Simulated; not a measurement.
Bulk crystal (LaHg₂) after relaxation:

```xyz
3
Lattice="5.0935 0.0000 0.0000 -2.5468 4.4111 0.0000 0.0000 0.0000 3.5996" Properties=species:S:1:pos:R:3 pbc="T T T"
La    0.0000    0.0000    0.0000
Hg    0.0000    2.9408    1.7998
Hg    2.5468    1.4704    1.7998
```

Miller indices refer to the conventional cell of P6/mmm (No. 191), a = 5.094 Å, b = 5.094 Å, c = 3.600 Å, α = 90.00°, β = 90.00°, γ = 120.00°.

The (100) slab of 9 planes, 11.8 Å thick with 15 Å of vacuum as cut; outer planes Hg (top) and La (bottom).

Level of theory: DFT PBE, scalar-relativistic, plane waves, PAW. Cutoff 420 eV; k points 7×10×1 on the computed 9-atom cell (Γ-centred); Gaussian smearing, width 0.10 eV; no spin polarisation. The cell repeats along c with a dipole correction in the vacuum.

The slab's inner planes relax by over 3 % too, so it holds no bulk-like region.

Results for the relaxed slab:

| Property | Result |
| --- | --- |
| Surface energy (mean of both faces) | 0.89 J/m² |
| Work function | 3.74 eV (top), 2.45 eV (bottom) |
| Dipole of the slab along +c, per cell | -0.13 e·Å |

Relaxation lowers the energy by 0.112 J/m² a face; the largest move is 0.320 Å.

```tsv
plane (bottom to top)	atoms	spacing to next, bulk (Å)	relaxed (Å)	change (%)
1	La	1.470	0.905	-38.4
2	Hg	1.470	1.751	+19.1
3	Hg	1.470	1.389	-5.5
4	La	1.470	1.508	+2.6
5	Hg	1.470	1.447	-1.6
6	Hg	1.470	1.462	-0.6
7	La	1.470	1.553	+5.6
8	Hg	1.470	1.400	-4.8
9	Hg
```

With no bulk-like middle, the error of these values can't be bounded.

Spin-orbit coupling is left out, which matters for the bands of heavy elements. The AlB2 structure is a prototype's; whether LaHg2 takes it wasn't checked. The electron density reaches far into the vacuum, where a semilocal potential decays too fast, so work functions are less certain.

γ = (E_slab − N·E_bulk)/2A = 2.030 eV / (2 × 18.33 Å²) = 55.4 meV/Å² = 0.89 J/m², with N = 9 atoms. The top two spacings change in opposite senses (-4.8 and +5.6 %). The faces differ by 1.29 eV because the slab carries a dipole: a dipole layer of p per area A shifts the vacuum level by e·p/(ε0·A) = 180.95 V·Å × 0.1308 e·Å / 18.33 Å² = 1.29 eV.

Wall time of the runs, where recorded: PBE cell relaxation (3 atoms), 26 s; PBE single point (2 runs, 3 to 9 atoms), 8.1 to 82 s each; PBE relaxation (9 atoms), 6.5 min. They ran on 2 threads of Arm Neoverse V2. Launch command: `dft run input.yaml --threads 2 --pin off --max-ram 5632MiB --backend cpu --events-out ev --progress --plain --runs-dir out`. The times give a sense of scale, and aren't a controlled comparison. The hosts were shared with other jobs. The program was a development build.
